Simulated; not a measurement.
## Energy ranking of Mo2Br structures

Computed with an electronic-structure code, DFT PBE, scalar-relativistic, plane waves, PAW. Settings: cutoff 420 eV, Γ-centred meshes spaced at most about 0.3 Å⁻¹, and about 0.25 Å⁻¹ or finer for metals (2π included), Gaussian smearing. No spin polarisation.

The zero of energy is the elements' standard structures at the same level; no fitted shifts are applied. The references include crystalline Br.

Temperature and zero-point effects are left out. Only the structures computed here compete, so a lower one can exist. In Fm-3m an odd number of electrons in the primitive cell allows no gap without spin; a larger cell or a magnetic state could open one. The reference form of Br is held partly by dispersion forces, which this level lacks.

Invented guesses were relaxed alike, and ends that match in structure were merged. ΔE counts from the first row. Coordination counts Br atoms around Mo (those within 1.25 times the shortest such distance or 1.15 times the sum of covalent radii, 1.27 where that leaves under three). The ends were matched against large subsets of the Crystallography Open Database and the Materials Project, so a missing match doesn't prove that a structure is unreported.

```
#           reached from            type and space group  atoms  Å³/atom  coordination  ΔE (meV/atom)  gap on mesh (eV)  in databases
1  TaSe2 type (P6_3/mmc)              P6_3/mmc (No. 194)      6     19.5          Mo 3              0              0.00      no match
2     SrPt2 type (Fd-3m)                 Fd-3m (No. 227)      6     18.5          Mo 6            877              0.00      no match
3      CrH2 type (Fm-3m)  anti-fluorite, Fm-3m (No. 225)      3     17.6          Mo 4           1191              0.00      no match
```

The lowest: Space group P6_3/mmc (No. 194), hexagonal, a = 3.280 Å, c = 12.552 Å. Mo has 3 Mo at 2.47 Å, 3 Br at 3.02 Å and 6 Mo at 3.28 Å; around Br lie 6 Mo at 3.02 Å and 6 Br at 3.28 Å. Its energy over the elements is +0.37 eV/atom. The separate elements lie lower, so it is unstable against them. An observed structure of this formula, if there is one, may be missing.

```
CELL_PARAMETERS angstrom
3.27965 0.00000 0.00000
-1.63983 2.84026 0.00000
0.00000 0.00000 12.55185
ATOMIC_POSITIONS crystal
Mo 0.33333 0.66667 0.06305
Mo 0.66667 0.33333 0.56305
Mo 0.33333 0.66667 0.43695
Mo 0.66667 0.33333 0.93695
Br 0.00000 0.00000 0.25000
Br 0.00000 0.00000 0.75000
```

The second: Space group Fd-3m (No. 227), cubic, a = 7.629 Å. Mo has 6 Mo at 2.70 Å and 6 Br at 3.16 Å; Br is surrounded by 12 Mo at 3.16 Å and 4 Br at 3.30 Å. Counting Br atoms around Mo, the first has Mo 3 and the second has Mo 6. Cells relaxed within their symmetry can be saddle points. Some types were kept out of the candidates beforehand, so the set may lack a known form.
